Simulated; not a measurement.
**Gd2SeO2 (Ce2O2S type): zero-pressure volume and bulk modulus with revPBE**

An exercise on one series of results from a longer session: the logs are not shown, and one member is left open.

Program: an electronic-structure code. Level of theory: DFT revPBE with U = 6 eV on Gd 4f, scalar-relativistic, plane waves, PAW. These are calculated values, not measurements.

2 further runs of the same task are left out: 2 set aside as unsound or not needed.

### The system as given

Symmetry: P-3m1, No. 164, trigonal system. Conventional cell: a = 3.875 Å, b = 3.875 Å, c = 6.847 Å, α = 90.00°, β = 90.00°, γ = 120.00°. Gd (site symmetry 3m) has 4 O at 2.31 Å and 3 Se at 2.98 Å as nearest neighbours. O (site symmetry 3m) has 4 Gd at 2.31 Å as nearest neighbours. Around Se (site symmetry -3m) lie 6 Gd at 2.98 Å.

Structure file:

```
Gd O Se
1.0
     3.87509    0.00000    0.00000
    -1.93755    3.35593    0.00000
     0.00000    0.00000    6.84661
Gd O Se
2 2 1
Direct
  0.33333 0.66667 0.28823
  0.66667 0.33333 0.71177
  0.33333 0.66667 0.62634
  0.66667 0.33333 0.37366
  0.00000 0.00000 0.00000
```

At PBE+U (U_eff = 6 eV on Gd 4f), an earlier run found 3.64 GPa for this cell of 17.807 Å³/atom (8×8×4 mesh), mesh gap 2.36 eV, moments in the atoms' spheres Gd 6.86, -6.86 μB. The cell is compressed at this level. The large moments point both ways and cancel.

Set-up of the first run:

Contents of input.yaml:

```yaml
crystal:
  lattice:
    - [3.875092663, 0.0, 0.0]
    - [-1.9375463315, 3.3559286882, 0.0]
    - [0.0, 0.0, 6.8466117769]
  atoms:
    - { symbol: Gd, position: [0.3333333333, 0.6666666667, 0.288233378], spin: 7.55 }
    - { symbol: Gd, position: [0.6666666667, 0.3333333333, 0.7117666207], spin: -7.55 }
    - { symbol: O, position: [0.3333333333, 0.6666666667, 0.62634377] }
    - { symbol: O, position: [0.6666666667, 0.3333333333, 0.3736562259] }
    - { symbol: Se, position: [0.0, 0.0, 5.4e-09] }
basis:
  ecutwfc: 420
  ecutrho_ratio: 4
kpoints:
  mp_grid: { grid: [8, 8, 4] }
hamiltonian:
  xc: revpbe
  hubbard: { sites: [{ species: Gd, l: f, u_eff: 6.0 }] }
scf:
  occupations: { method: gaussian, width: 0.05 }
  lower_state_search: "off"
output:
  forces: true
  stress: true
  eigenvalues: true
  populations: true
magnetization:
  spin_polarized: true
relax:
  f_tol: 0.02
  max_steps: 40
  cell: { stress_tol: 0.2, fix: [volume] }
checkpoint:
  read: start.run
  write: ck
  compress: false
  write_wavefunctions: false
  write_every: 100000
```

start.run holds the state of a PBE+U run on this cell.

Launch:

```sh
$ dft run input.yaml --threads 8 --pin off --max-ram 12288MiB --backend cpu --events-out ev --progress --plain --runs-dir out
```

Among the steps run: At the given cell; Stepping to 18.500 Å³/atom; Stepping to 18.767 Å³/atom; Volume × 0.98 of the new zero; Volume × 1.02 of the new zero; Volume × 0.96 of the new zero; Volume × 1.04 of the new zero.

One table of the session follows, with a row left open; its other results are not shown here.

It belongs to the step «Energy and pressure against volume». 

```
volume (Å³/atom)  energy (meV/atom)  pressure (GPa)
          18.016              10.08            4.43
          18.392                  ?               ?
          18.767               0.00            0.04
          19.142               2.16           -1.82
          19.518               8.38           -3.48
```

Estimate the missing values for volume (Å³/atom) = 18.392.

Worked estimate for «energy (meV/atom)». A straight line through the neighbours (18.016, 10.08) and (18.767, 0.00) gives 10.08 + (0.00 − 10.08) × (18.392 − 18.016) / (18.767 − 18.016) = 5.03; a parabola fitted to 3 rows on both sides gives 2.63.

**Answer.** energy (meV/atom): 2.46; pressure (GPa): 2.11. In «energy (meV/atom)» the line misses by +2.57 and the parabola by +0.17.

Wall-clock times with 5 atoms in the input, where recorded: revPBE+U fixed-volume relaxation (7 runs), 19 to 41 s each; PBE+U fixed-volume relaxation, 42 s. They ran on 8 threads of Arm Neoverse V1. This isn't a like-for-like benchmark. The hosts were shared, so the times are rough. The program was a development build.
